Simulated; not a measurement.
# Cell size: Se started on a Si site in diamond Si, PBEsol

Calculated with an electronic-structure code (density functional theory, PAW, plane waves); no spin–orbit coupling unless a column names it. The same defect in supercells of different size, relaxed with PBEsol. Formation energies against the elements, Fermi level at the valence top; assumed dielectric constant 11.7. The cell of about 128 atoms has the shape of the primitive cell, so its k point is another point of the crystal's zone.

```
charge  atoms    k point  without corrections (eV)  monopole (eV)  alignment (eV)  corrected (eV)  moment (μB)  wall time, shared host (relaxation)
    +2     64  (¼, ¼, ¼)                      0.09           0.64            0.04            0.77  0 (no spin)     61 s on 7 threads of Neoverse-V2
    +2    128  (¼, ¼, ¼)                      0.24           0.52            0.06            0.82  0 (no spin)                 14 s on NVIDIA GB300
```

Question: How far do the cells differ, before and after the corrections?

Answer: q = +2: 0.15 eV before, 0.05 eV after. What remains can come from the overlap of the defect's states with their images, strain, the one k point and ends in slightly different structures.

The uncorrected formation energy rises with cell size, mainly because of electrostatics. A doubly positive defect repeated in a neutralising background has a spurious attractive energy, which makes the charged cell look too stable. This term grows with the square of the charge and fades only slowly, as the inverse of the cell's linear dimension, so doubling the number of atoms removes only a modest part of it. The monopole term falls accordingly and accounts for most of the difference between the cells. In both cells it exceeds the uncorrected formation energy itself, so the absolute value depends heavily on the screening assumed, even where the two cells agree closely.

Substitutional Se is a textbook double donor in silicon. Having given up two electrons, it keeps the four needed for tetrahedral bonding, and its donor state is empty. If the relaxed structures retain that site, direct overlap of occupied donor orbitals is probably a minor part of the remaining difference. With a single charge state, the comparison doesn't test how well the donor levels converge.
